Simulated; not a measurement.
# NiH: the cost of one run

Method: DFT LDA, frozen-core PAW, scalar-relativistic unless said.

2 further runs of the same task are left out: 1 that didn't finish, 1 set aside as unsound or not needed. Runs told in other sessions of the task aren't counted.

**1. The structure to begin with**

The structure is cubic, space group Fm-3m (No. 225). The conventional cell has a = 3.677 Å, b = 3.677 Å, c = 3.677 Å, α = 90.00°, β = 90.00°, γ = 90.00°. Ni (site symmetry m-3m) is surrounded by 6 H at 1.84 Å. H (site symmetry m-3m) has 6 Ni at 1.84 Å in its first shell of neighbours.

Structure file:

```cif
data_structure
_symmetry_space_group_name_H-M 'Fm-3m'
_symmetry_Int_Tables_number 225
_cell_length_a 3.6773
_cell_length_b 3.6773
_cell_length_c 3.6773
_cell_angle_alpha 90.000
_cell_angle_beta 90.000
_cell_angle_gamma 90.000
_cell_volume 49.73
loop_
_atom_site_label
_atom_site_type_symbol
_atom_site_symmetry_multiplicity
_atom_site_Wyckoff_symbol
_atom_site_fract_x
_atom_site_fract_y
_atom_site_fract_z
_atom_site_occupancy
Ni1 Ni 4 a 0.00000 0.00000 0.00000 1
H1 H 4 b 0.50000 0.00000 0.00000 1
```

Cartesian axes are those of the input's lattice vectors. The structure goes back to a database entry.

**2. Cell and atoms relaxed, PAW**

The input, input.yaml:

```yaml
crystal:
  lattice:
    - [0.0, 1.8386712457, 1.8386712457]
    - [1.8386712457, 0.0, 1.8386712457]
    - [1.8386712457, 1.8386712457, 0.0]
  atoms:
    - { symbol: Ni, position: [0.0, 0.0, 0.0] }
    - { symbol: H, position: [0.5, 0.5, 0.5] }
kpoints:
  mp_grid: { grid: [22, 22, 22] }
scf:
  occupations: { method: fermi_dirac, width: 0.1 }
hamiltonian:
  xc: lda
  pseudopotentials: { kind: paw }
relax:
  f_tol: 0.002
  max_steps: 80
  cell: {}
output:
  forces: true
  stress: true
```

On the command line:

```bash
> dft run input.yaml --threads 1 --pin off --max-ram 2560MiB --backend cpu --events-out ev --progress --plain --runs-dir out
```

Q: Estimate wall time and peak memory on 1 thread of Arm Neoverse V2, shared host.

About 12 s, with a peak of 0.34 GiB.
